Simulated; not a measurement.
## Field gradients along an isostructural series (I4_1/amd)

Level of theory: DFT, r2SCAN, plane waves and PAW, scalar-relativistic, 500 eV cutoff. The cells come from the COD, with the atoms relaxed (PBE, cell held). Calculated pressures reach 2 GPa in size and forces 0.4 eV/Å in them. Spin–orbit coupling is left out, which moves gradients at and beside heavy atoms (Ce, Hf, Th) by some per cent and at some sites by far more. All compounds take space group I4_1/amd with the same Wyckoff sites and nearly the same cell shape, and differ in the element M (Hf, Ce, Th). Sites are named by their Wyckoff letter. V_zz in 10²¹ V/m².

| M | compound | source | cell edges (Å) | first shell of O on h | O on h: V_zz (η) | Si on b: V_zz (η) | M on a: V_zz (η) |
| --- | --- | --- | --- | --- | --- | --- | --- |
| Hf | HfSiO4 | COD, relaxed | 6.572, 5.963 | 1 Si at 1.63 Å, 2 Hf at 2.11–2.26 Å | 4.75 (0.83) | -2.12 (0.00) | 14.86 (0.00) |
| Ce | CeSiO4 | COD, relaxed | 6.956, 6.195 | 1 Si at 1.63 Å, 2 Ce at 2.28–2.41 Å | ? | ? | ? |
| Th | ThSiO4 | COD, relaxed | 7.133, 6.319 | 1 Si at 1.64 Å; also 2 Th at 2.36–2.46 Å | 5.02 (0.14) | -1.85 (0.00) | -9.43 (0.00) |

Question: Estimate the values withheld for CeSiO4.

Answer: O on h: 4.20 (0.51); Si on b: -1.87 (0.00); Ce on a: 0.34 (0.00).

Cost: 3 timed runs behind this (inputs of 12 atoms) took 12 to 52 s of wall time each, on 1 to 4 threads of various AMD EPYC, Arm Neoverse and Intel Xeon processors. Launch command of the longest: `dft run input.yaml --threads 1 --pin off --max-ram 2560MiB --backend cpu --events-out ev --progress --plain --runs-dir out`. The hosts were shared, so the times are rough. The program was a development build.
